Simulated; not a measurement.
input.yaml

```yaml
crystal:
  lattice:
    - [2.8192350004, 0.0, 0.0]
    - [-1.4096175002, 2.4415291296, 0.0]
    - [0.0, 0.0, 5.0096852509]
  atoms:
    - { symbol: Ta, position: [0.3333333333, 0.6666666667, 0.25] }
    - { symbol: Ta, position: [0.6666666667, 0.3333333333, 0.75] }
hamiltonian:
  xc: pbe
  pseudopotentials:
    kind: paw
    paw:
      Ta: "pseudopotentials/Ta.paw"
basis:
  ecutwfc: 420
  fft_grid_basis: typed
kpoints:
  mp_grid: { grid: [20, 20, 10], shift: [0, 0, 0] }
magnetization:
  spin_polarized: false
scf:
  occupations: { method: fermi_dirac, width: 0.1 }
output:
  stress: true
```

Terminal output

```
Engine: dft, x86_64-unknown-linux-gnu
Pseudopotentials: kind: paw
Pseudopotential: Ta, paw, valence charge 13, recommended cutoff 420 eV (normal) 
Functional definition: PBE
  parameter kappa = 0.804
  parameter beta = 0.06672455060314922
  exchange = pbe_x(kappa = kappa, mu = beta*pi^2/3)
  correlation = pbe_c(beta = beta)
Crystal: 2 atoms, lattice volume = 34.483 Å³
Basis set: ecut = 420 eV, 677 PW (Γ)
Bands: 17, of which v1, the nominal top of the filled ones, is band 13 counted from 1 (12 counted from 0)
Symmetry: 24 space group operations
Space group: P63/mmc (ITA 194), of the structure as read, at distance tolerance 3.3e-5 Å
k-points: 264 of 4000
Non-local potential: Ta, projectors of the file, l = 0: 3, l = 1: 2, l = 2: 2, l = 3: 1
PAW form: soft (Blöchl's): semilocal exchange-correlation on the pseudo side does not see the compensation charge
PAW one-centre angular grid: Ta, 590 points (default); XC on 64 Gauss nodes
Initial density: superposition of atomic densities (neutral atoms: chi_scale 0, normalization atom), corrected by the library's trained network
Initial wavefunctions: pseudopotential atomic-orbital guess
Functional: x = pbe(κ = 0.804, μ = 0.2195149727645171), c = pbe(β = 0.06672455060314922)
SCF iter   1: F=—  HF=-19863.821355 eV  |F-HF|=—  |Δ(HF+E_count)|=         —  Δρ=6.62e-3  dr2=1.11e-2  ethr=1.77e-3  ⟨swp⟩=5.1  Hψ=20185  notcnv=0
SCF iter   2: F=—  HF=-19863.819267 eV  |F-HF|=—  |Δ(HF+E_count)|=   2.09e-3  Δρ=4.09e-3  dr2=4.79e-3  ethr=4.27e-5  ⟨swp⟩=1.3  Hψ=6793  notcnv=0
SCF iter   3: F=—  HF=-19863.817969 eV  |F-HF|=—  |Δ(HF+E_count)|=   1.30e-3  Δρ=4.67e-4  dr2=3.78e-5  ethr=1.84e-5  ⟨swp⟩=2.0  Hψ=5759  notcnv=0
SCF iter   4: F=—  HF=-19863.817963 eV  |F-HF|=—  |Δ(HF+E_count)|=   6.56e-6  Δρ=1.06e-4  dr2=2.09e-6  ethr=1.45e-7  ⟨swp⟩=2.4  Hψ=8164  notcnv=0
iter 5 did not close the SCF: its close was put off for the readings that it lacked (scf_convergence_deferred on its scf_iter line)
SCF iter   5: F=-19863.817963 eV  HF=-19863.817963 eV  |F-HF|=2.64e-9  |Δ(HF+E_count)|=   6.88e-8  Δρ=2.33e-5  dr2=8.11e-8  ethr=8.04e-9  ⟨swp⟩=1.5  Hψ=5234  notcnv=0
SCF iter   6: F=-19863.817963 eV  HF=-19863.817963 eV  |F-HF|=4.77e-10  |Δ(HF+E_count)|=   4.86e-9  Δρ=3.62e-6  dr2=2.25e-9  ethr=3.12e-10  ⟨swp⟩=2.4  Hψ=14984  notcnv=0
SCF 1 converged in 6 iterations: F = -19863.817963 eV  dr2 = 2.25e-9
SCF converged after 6 iterations
Free energy (F): -19863.817963 eV
Harris-Foulkes:  -19863.817963 eV  (|F-HF|=4.77e-10)
Internal energy: -19863.741007 eV  (E = F + TS)
E sigma→0 (E₀):  -19863.779485 eV
Entropy (-TS):   -0.076956 eV (-38.478 meV/atom)
Fermi energy:    20.032040 eV
--- Per-component energies (eV) ---
  E_band       = -179.945234
  E_kinetic    = 736.977726
  E_local      = -1052.186995  (includes V_loc(G=0)·N_el)
  E_nonlocal   = 31.184042
  E_hartree    = 370.521661
  E_xc         = -438.471419
  E_vxc        = -410.166435  (∫ρ·V_xc dr)
  E_paw        = -16794.034498  (= ΣΔE_a)
  E_vpaw       = -226.796485  (= ΣTr[D̂ρ^β])
  E_aug_tail   = 0.000315  (compensation charges beyond the density's cutoff)
  E_ewald      = -2717.731839
  E_smearing   = -0.076956  (= −TS)
  E_closure    = -0.000000  (closes the sum)
  Σ components = -19863.817963   (vs F -19863.817963, Δ=0.00e0)
--- Stress (GPa, compression-positive) ---
       19.268662       0.000000      -0.000000
        0.000000      19.268662       0.000000
       -0.000000       0.000000      17.247697
  P = ⅓ Tr σ = 18.5950 GPa (185.950 kbar)
```

Cost: the PBE equation of state behind this (2 atoms in its input) needed 11 s of wall time on one thread (processor not recorded). The program was a development build.
